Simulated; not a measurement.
The elements of this relaxed trial crystal are hidden behind letters.

```
lattice vectors (Å)
   2.2860    1.3198   18.6920
  -2.2860    1.3198   18.6920
   0.0000   -2.6396   18.6920
fractional positions
X 0.0007 0.0007 0.0007
X 0.7994 0.7994 0.7994
Z 0.6011 0.6011 0.6011
Z 0.1986 0.1986 0.1986
Z 0.3998 0.3998 0.3998
Q 0.9527 0.9527 0.9527
Q 0.5502 0.5502 0.5502
Q 0.1473 0.1473 0.1473
Q 0.7515 0.7515 0.7515
Q 0.3486 0.3486 0.3486
```

Level of theory: DFT PBE, scalar-relativistic, plane waves, PAW. Plane waves to 420 eV, a 12×12×12 mesh through Γ for the 10-atom cell and 0.10 eV Gaussian smearing; no spin polarisation.

| Property | Result |
| --- | --- |
| Space group | R3m (No. 160) |
| Conventional cell | a = 4.572 Å, c = 56.076 Å |
| Volume per atom | 33.84 Å³ |
| Density | 4.94 g/cm³ |
| Formation energy | −0.13 eV/atom |
| Gap on the 12×12×12 mesh of the 10-atom cell | 0 eV (the bands meet within 0.015 eV) |

Energies are uncorrected and count from the elements' standard states at the same level.

Task: X is a p-block element of period 3, Z is a p-block element of period 5 and Q is a p-block element of period 5. Which elements are they?

Result: X = Al, Z = In, Q = Sb, so the formula is Al2In3Sb5. Density times volume gives a mean mass of 4.94 × 33.84/1.6605 = 100.7 u per atom, and this set has 100.7 u. Around Al on its first site lie 4 Sb at 2.69–2.76 Å; In on its first site has 4 Sb at 2.83–2.86 Å; Sb on its first site has 1 Al at 2.69 Å and 3 In at 2.83 Å; 7 more sites not described. Other sets within the hints have nearly the same mass, so mass alone doesn't settle it; this one was computed.

Spin–orbit coupling, which can matter for Sb, is left out. The zero gap may come from the functional, which often closes small gaps. A structure relaxed within its symmetry needn't be a true minimum.

Wall-clock times with 10 atoms in the input, where recorded: PBE single point, 17 s; PBE cell relaxation, 4 min. They ran on 4 threads of Intel Xeon Platinum 8488C (Sapphire Rapids). Launch command: `dft run input.yaml --threads 4 --pin off --max-ram 8192MiB --backend cpu --events-out ev --progress --plain --runs-dir out`. Each time covers all that its run computed. The hosts were shared with other jobs. The program was a development build.
